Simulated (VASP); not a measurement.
# TiSi (P4/mmm) in VASP: relaxation of cell and atoms with PBE

Aim: the relaxation of cell and atoms of TiSi with PBE.

Everything below comes from runs of VASP 6.6.1. Logs are shortened: lines on timing, memory, paths and dates and some standing lists are left out, and cuts for length are marked.

## Step 1: The crystal as given

Symmetry: P4/mmm, No. 123, tetragonal system. The conventional cell has a = 2.802 Å, b = 2.802 Å, c = 3.744 Å, α = 90.00°, β = 90.00°, γ = 90.00°. Around Ti (site symmetry 4/mmm) lie 8 Si at 2.73 Å and 4 Ti at 2.80 Å. Around Si (site symmetry 4/mmm) lie 8 Ti at 2.73 Å and 4 Si at 2.80 Å.

The cell was built by a generator and needn't be a form met in nature.

## Step 2: Relaxation of cell and atoms, PBE

INCAR

```
SYSTEM = TiSi
PREC     = Normal         ! precision mode
ENCUT    = 520            ! plane-wave cutoff, eV
EDIFF    = 1E-4           ! SCF threshold, eV
ISMEAR   = 0              ! smearing method
SIGMA    = 0.15           ! smearing width, eV
LREAL    = .False.        ! projectors in reciprocal space
LASPH    = .True.         ! aspherical terms in the spheres
NELM     = 60             ! most SCF steps
ALGO     = Fast           ! electronic algorithm
ISIF     = 3              ! what is computed and relaxed
LWAVE    = .False.        ! write WAVECAR
LCHARG   = .False.        ! write CHGCAR
GGA      = PE             ! functional
IBRION   = 2              ! ionic algorithm
NSW      = 24             ! ionic steps
EDIFFG   = -0.08          ! ionic threshold
```

KPOINTS

```
regular mesh
0
Gamma
  7 7 6
  0 0 0
```

POSCAR

```
TiSi
1.0
    2.8018211100      0.0000000000      0.0000000000
    0.0000000000      2.8018211100      0.0000000000
    0.0000000000      0.0000000000      3.7444685100
Ti Si
1 1
Direct
    0.5000000000      0.5000000000      0.5000000000
    0.0000000000      0.0000000000      0.0000000000
```

Potentials or basis: VASP PAW PBE potentials, release 64 (Ti_sv, Si).

Launch:

```bash
cat potpaw_PBE.64/Ti_sv/POTCAR potpaw_PBE.64/Si/POTCAR > POTCAR
mpirun -np 1 vasp_std > vasp.out
```

OUTCAR:

```text
SYSTEM = TiSi
   PREC = Normal
   ENCUT = 520
   EDIFF = 1E-4
   ISMEAR = 0
   LREAL = .False.
   LASPH = .True.
   NELM = 60
   ISIF = 3
   GGA = PE
   IBRION = 2
   NSW = 24
   EDIFFG = -0.08

 ion  position               nearest neighbor table
   1  0.500  0.500  0.500-   2 2.73   2 2.73   2 2.73   2 2.73   2 2.73   2 2.73   2 2.73   2 2.73

   2  0.000  0.000  0.000-   1 2.73   1 2.73   1 2.73   1 2.73   1 2.73   1 2.73   1 2.73   1 2.73

  LATTYP: Found a simple tetragonal cell.
 ALAT       =     2.8018211100
 C/A-ratio  =     1.3364409657

  Lattice vectors:

 A1 = (   2.8018211100,   0.0000000000,   0.0000000000)
 A2 = (   0.0000000000,   2.8018211100,   0.0000000000)
 A3 = (   0.0000000000,   0.0000000000,   3.7444685100)

Analysis of symmetry for initial positions (statically):
=====================================================================
 Subroutine PRICEL returns:
 Original cell was already a primitive cell.

 Routine SETGRP: Setting up the symmetry group for a
 simple tetragonal supercell.

 Subroutine GETGRP returns: Found 16 space group operations
 (whereof 16 operations were pure point group operations)
 out of a pool of 16 trial point group operations.

The static configuration has the point symmetry D_4h.

Analysis of symmetry for dynamics (positions and initial velocities):
=====================================================================
 Subroutine PRICEL returns:
 Original cell was already a primitive cell.

 Routine SETGRP: Setting up the symmetry group for a
 simple tetragonal supercell.

 Subroutine GETGRP returns: Found 16 space group operations
 (whereof 16 operations were pure point group operations)
 out of a pool of 16 trial point group operations.

The dynamic configuration has the point symmetry D_4h.

 Subroutine INISYM returns: Found 16 space group operations
 (whereof 16 operations are pure point group operations),
 and found     1 'primitive' translations

----------------------------------------------------------------------------------------

                                     Primitive cell

  volume of cell :      29.3948

  direct lattice vectors                    reciprocal lattice vectors
     2.801821110  0.000000000  0.000000000     0.356910724  0.000000000  0.000000000
     0.000000000  2.801821110  0.000000000     0.000000000  0.356910724  0.000000000
     0.000000000  0.000000000  3.744468510     0.000000000  0.000000000  0.267060598

[... 106 lines left out ...]
  Thomas-Fermi vector in A             =   2.465279
   LORBIT       =      0    0 simple, 1 ext, 2 COOP (PROOUT), +10 PAW based schemes
   GGA     = PE    functional components
   LHFCALC =     F    Hartree Fock is set to
   AEXX    =    0.0000 exact exchange contribution
   IVDW    =     0    specifies the selected vdW correction
   LEPSILON=     F    determine dielectric tensor
   LRPA    =     F    only Hartree local field effects (RPA)
 conjugate gradient relaxation of ions
 non-spin polarized calculation
 RMM-DIIS sequential band-by-band and
 Gauss-broadening in eV      SIGMA  =   0.15
  energy-cutoff  :      520.00
  volume of cell :       29.39
 maximum number of plane-waves:       810
   NGX = 11   NGY = 11   NGZ = 13

--------------------------------------- Ionic step        1  -------------------------------------------

 number of electron      15.9999973 magnetization

 Free energy of the ion-electron system (eV)
  ---------------------------------------------------
  ext. energy  EPLUGINS =         0.00000000
  ---------------------------------------------------
  free energy    TOTEN  =       -14.29875238 eV

  energy without entropy =      -14.29195404  energy(sigma->0) =      -14.29535321

------------------------ aborting loop because EDIFF is reached ----------------------------------------

  FORCE on cell =-STRESS in cart. coord.  units (eV):
  Direction    XX          YY          ZZ          XY          YZ          ZX
  --------------------------------------------------------------------------------------
  -------------------------------------------------------------------------------------
  Total       -0.6500590     -0.6500590      0.2652658      0.0000000      0.0000000     -0.0000000
  in kB      -35.4317296    -35.4317296     14.4584182      0.0000000      0.0000000     -0.0000000
  external PRESSURE =     -18.8016803 kB  Pullay stress =       0.0000000 kB
[... 275 lines left out ...]
--------------------------------------- Ionic step        9  -------------------------------------------

 number of electron      16.0000011 magnetization

 Free energy of the ion-electron system (eV)
  ---------------------------------------------------
  ext. energy  EPLUGINS =         0.00000000
  ---------------------------------------------------
  free energy    TOTEN  =       -14.31117838 eV

  energy without entropy =      -14.30182944  energy(sigma->0) =      -14.30650391

 E-fermi :  10.3550     XC(G=0): -11.7515

 val. band max:       10.3428668492   @ k =   0.1429   0.1429   0.3333
 cond. band min:      10.3718632357   @ k =   0.4286   0.2857   0.0000
 fundamental gap:      0.0289963865
 Fermi energy:        10.3549611652

 k-point     1 :       0.0000    0.0000    0.0000
  band No.  band energies     occupation
      1     -46.4371      2.00000
      2     -22.8399      2.00000
      3     -22.3529      2.00000
      4     -22.3529      2.00000
      5      -1.6317      2.00000
      6       7.7783      2.00000
      7       8.3350      2.00000
      8       8.9067      2.00000
      9      12.2963      0.00000
     10      12.2963      0.00000
     11      13.5800      0.00000
     12      15.7383      0.00000
[... 331 lines left out ...]
 k-point    24 :       0.4286    0.0000    0.3333
  band No.  band energies     occupation
      1     -46.3619      2.00000
      2     -22.9266      2.00000
      3     -22.7875      2.00000
      4     -22.3000      2.00000
      5       1.8922      2.00000
      6       5.2035      2.00000
      7       7.2140      2.00000
      8       9.2559      2.00000
      9      11.8326      0.00000
     10      11.9769      0.00000
     11      12.4149      0.00000
     12      13.6446      0.00000

 [... further k-points ...]

------------------------ aborting loop because EDIFF is reached ----------------------------------------

  FORCE on cell =-STRESS in cart. coord.  units (eV):
  Direction    XX          YY          ZZ          XY          YZ          ZX
  --------------------------------------------------------------------------------------
  -------------------------------------------------------------------------------------
  Total       -0.0121138     -0.0121138     -0.0673161      0.0000000     -0.0000000     -0.0000000
  in kB       -0.6664937     -0.6664937     -3.7037003      0.0000000     -0.0000000     -0.0000000
  external PRESSURE =      -1.6788959 kB  Pullay stress =       0.0000000 kB
[... 17 lines left out ...]
  FREE ENERGIE OF THE ION-ELECTRON SYSTEM (eV)
  ---------------------------------------------------
  free  energy   TOTEN  =       -14.3111783786 eV

  energy  without entropy=      -14.3018294431  energy(sigma->0) =      -14.30650391

 reached required accuracy - stopping structural energy minimisation
```

OSZICAR:

```text
N       E                     dE             d eps       ncg     rms          rms(c)
DAV:   1     0.114342784327E+03    0.11434E+03   -0.85909E+03   960   0.146E+03
DAV:   2    -0.495876385102E+01   -0.11930E+03   -0.11563E+03   976   0.360E+02
DAV:   3    -0.150884057659E+02   -0.10130E+02   -0.96867E+01  1720   0.927E+01
[... 67 lines left out ...]
DAV:   1    -0.143150723652E+02   -0.38312E-02   -0.15246E-01  1080   0.659E+00    0.494E-01
RMM:   2    -0.143115649139E+02    0.35075E-02   -0.15488E-02  1077   0.150E+00    0.201E-01
RMM:   3    -0.143111451064E+02    0.41981E-03   -0.26298E-03  1156   0.535E-01    0.102E-01
RMM:   4    -0.143111308024E+02    0.14304E-04   -0.19975E-03  1072   0.364E-01    0.423E-02
RMM:   5    -0.143111783786E+02   -0.47576E-04   -0.46594E-04   815   0.169E-01
   9 F= -.14311178E+02 E0= -.14306504E+02  d E =-.316620E-02
```

CONTCAR:

```text
TiSi
   1.00000000000000
     2.7564093832576666   -0.0000000000000000    0.0000000000000000
     0.0000000000000000    2.7564093832576666    0.0000000000000000
     0.0000000000000000    0.0000000000000000    3.8327135176255451
  Ti              Si
     1     1
Direct
     0.5000000000000000    0.5000000000000000    0.5000000000000000
     0.0000000000000000    0.0000000000000000    0.0000000000000000

  0.00000000E+00  0.00000000E+00  0.00000000E+00
  0.00000000E+00  0.00000000E+00  0.00000000E+00
```

Run time: 60 s. Hardware: 1 thread of AMD EPYC 7R13 (Zen 3), shared host; peak memory 0.1 GiB.

What came out:

```
Free energy                            : -14.3112 eV
Relaxed volume                         : 14.56 Å³/atom
Relaxed cell                           : a = 2.756 Å, b = 2.756 Å, c = 3.833 Å, α = 90.00°, β = 90.00°, γ = 90.00°
Space group after relaxing (to 0.05 Å) : P4/mmm (No. 123)
Energy gained by relaxing              : 6.2 meV/atom
Ionic steps                            : 9
Pressure after relaxing                : -0.2 GPa
Band gap on the k mesh                 : none (metal or under the smearing width)
```

Stress tensor (GPa, compression positive):
```
-0.07  0.00  0.00
 0.00 -0.07  0.00
 0.00  0.00 -0.37
```

Step by step:
```
step  energy change (eV)  largest force (eV/Å)  pressure (GPa)  volume (Å³)
   1              0.0000                0.0000           -1.88        29.39
   2             -0.0091                0.0000            1.49        28.66
   3             -0.0093                0.0000            1.75        28.69
   4             -0.0093                0.0000            1.70        28.76
   5             -0.0068                0.0000            0.33        29.08
   6             -0.0091                0.0000            0.59        28.83
   7             -0.0093                0.0000            0.85        28.78
   8             -0.0126                0.0000            0.93        29.02
   9             -0.0124                0.0000           -0.17        29.12
```

Final structure:
```
CELL_PARAMETERS angstrom
2.75641 0.00000 0.00000
0.00000 2.75641 0.00000
0.00000 0.00000 3.83271
ATOMIC_POSITIONS crystal
Ti 0.50000 0.50000 0.50000
Si 0.00000 0.00000 0.00000
```

Caveat: the relaxation stopped at a loose force limit of 0.08 eV/Å, so its end isn't a converged minimum.
